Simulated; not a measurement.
The system is PdAu.

```
CELL_PARAMETERS angstrom
0.00000 2.43460 2.43460
2.43460 0.00000 2.43460
2.43460 2.43460 0.00000
ATOMIC_POSITIONS crystal
Pd 0.00000 0.00000 0.00000
Au 0.50000 0.50000 0.50000
```

The cell was built by a generator and needn't be a form met in nature.

| Item | Value |
| --- | --- |
| Program | unnamed code |
| Task | relaxation of cell and atoms |
| Functional | RPBE |
| Potentials or basis | built-in PAW |
| Cutoff | 420 eV (not typed: the program's choice for these potentials) |
| k mesh | 9 × 9 × 9 |
| Occupations | fermi-dirac, width 0.05 eV |
| Spin | no spin polarisation |

At the start: volume 14.43 Å³/atom.

**Question.** How do energy, volume and symmetry change on relaxing?

**Answer.** It ends after 10 steps and the volume is 19.95 Å³/atom (+38.3 %); space group Fm-3m (No. 225, to 0.05 Å).

The path:
| step | energy change (eV) | largest force (eV/Å) | volume (Å³) |
| --- | --- | --- | --- |
| 1 | 0.0000 | 0.0000 | 28.86 |
| 2 | -1.3774 | 0.0000 | 33.29 |
| 3 | -1.7727 | 0.0000 | 36.72 |
| 4 | -1.8420 | 0.0000 | 38.70 |
| 5 | -1.8457 | 0.0000 | 39.37 |
| 6 | -1.8458 | 0.0000 | 39.34 |
| 7 | -1.8694 | 0.0000 | 39.34 |
| 8 | -1.8715 | 0.0000 | 39.79 |
| 9 | -1.8716 | 0.0000 | 39.90 |
| 10 | -1.8718 | 0.0000 | 39.90 |

Final structure:
```
Pd Au
1.0
     0.00000    2.71222    2.71222
     2.71222    0.00000    2.71222
     2.71222    2.71222    0.00000
Pd Au
1 1
Direct
  0.00000 0.00000 0.00000
  0.50000 0.50000 0.50000
```

Caveat: the volume moved by over 15 %; the plane-wave basis is chosen anew once the cell has moved, so the energies of steps on either side of that aren't comparable; the PAW data sets come from PBE, with cores solved anew for the run's functional, which leaves a small shift of forces and pressure.

Run time: the RPBE cell relaxation behind this (2 atoms in its input) took 6.9 s of wall time on 2 threads of Arm Neoverse V2, with a peak memory of 0.33 GiB. Launch command: `dft run input.yaml --threads 2 --pin off --max-ram 5632MiB --backend cpu --events-out ev --progress --plain --runs-dir out`. The host was shared with other jobs. The program was a development build.
